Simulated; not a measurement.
## InP: the change of pressure and energy less free atoms with volume scale

All results are calculated. Periodic Kohn-Sham DFT of a crystal at fixed atoms, scaled to volume_scale times the given cell; pressure positive in compression, energy less spherical unpolarised free atoms, largest_vzz the field gradient of largest size among the nuclei.

The cell before it is scaled or strained (space group Fm-3m, No. 225):
```
CELL_PARAMETERS angstrom
0.00000 2.77060 2.77060
2.77060 0.00000 2.77060
2.77060 2.77060 0.00000
ATOMIC_POSITIONS crystal
In 0.00000 0.00000 0.00000
P 0.50000 0.50000 0.50000
```

Settings of every row: method all-electron LAPW; functional PBE; relativity scalar; k mesh 14x14x14; filling fermi-dirac; smearing width 0.08 eV; basis error target 0.5 meV/atom; nucleus gaussian.

Atom start moment: 0 on all atoms.

Limits: the cell comes from a prototype or a list of computed structures and needn't be the stable phase.

| row | volume scale | V (Å³/atom) | pressure (GPa) | energy less free atoms (eV/atom) |
| --- | --- | --- | --- | --- |
| 1 | 0.9405 | 20.002 | 5.234 | -3.9319 |
| 2 | 0.98 | 20.842 | ? | ? |
| 3 | 1 | 21.267 | 0.01 | -3.9514 |
| 4 | 1.02 | 21.693 | -1.375 | -3.9496 |
| 5 | 1.06 | 22.544 | -3.691 | -3.9359 |

Question: what pressure and energy less free atoms should row 2 give?

Worked fit of pressure. Take u = (V_r/V)^(2/3) − 1 with V_r = 21.48 Å³ an atom, which is twice the finite (Eulerian) strain; such expansions in the strain, on which the Birch-Murnaghan equation of state is built, carry the rest volume and the bulk modulus. The shown rows have u = 0.04867, 0.00667, -0.00656, -0.03172. Least squares give pressure = −0.7037 + 105.137 × u + 346.31 × u² GPa; a straight line predicts inner rows, each left out in turn, worse (root mean square 0.35 against 0.0068 GPa). The rows lie off it by 0.000, -0.003, 0.003, -0.001. The pressure vanishes at u = 0.0066, or V = 21.27 Å³ an atom, and there the bulk modulus at fixed shape and fractions is B = −V dP/dV = (2/3)(1 + u) dP/du = 73.6 GPa. The withheld row has u = 0.0203, so the fit gives −0.7037 + 105.137 × (0.0203) + 346.31 × (0.0203)² = 1.573 GPa.

The calculation gave 1.567 GPa. The fit lies 0.006 GPa (0.067 % of the column's range) above it; its largest miss of a shown row is 0.003 GPa.

Worked fit of energy less free atoms. Take u = (V_r/V)^(2/3) − 1 with V_r = 21.48 Å³ an atom, which is twice the finite (Eulerian) strain; such expansions in the strain, on which the Birch-Murnaghan equation of state is built, carry the rest volume and the bulk modulus. The shown rows have u = 0.04867, 0.00667, -0.00656, -0.03172. Least squares give energy less free atoms = −3.95097 − 0.1331 × u + 10.784 × u² eV/atom; a straight line predicts inner rows, each left out in turn, worse (root mean square 0.011 against 5.7e-05 eV/atom). All shown rows lie on it to the printed digit. Its lowest point lies at u = 0.0062, or V = 21.28 Å³ an atom, and the curvature there gives the bulk modulus at fixed shape and fractions, B = (4/9)(1 + u)² E″(u)/V = 73.1 GPa. The withheld row has u = 0.0203, so the fit gives −3.95097 − 0.1331 × (0.0203) + 10.784 × (0.0203)² = -3.9492 eV/atom.

The calculation gave -3.9494 eV/atom. The fit lies 0.0002 eV/atom (1 % of the column's range) above it; its largest miss of a shown row is 0.0000 eV/atom.

Run times: 5 timed runs behind this (inputs of 2 atoms) took 9.4 to 12 s of wall time each (median 9.6 s), on one thread (processor not recorded). Launch command: `dft run input.yaml --threads 1 --pin off --max-ram 2048MiB --backend cpu --events-out ev --progress --plain --runs-dir out`. The program was a development build.
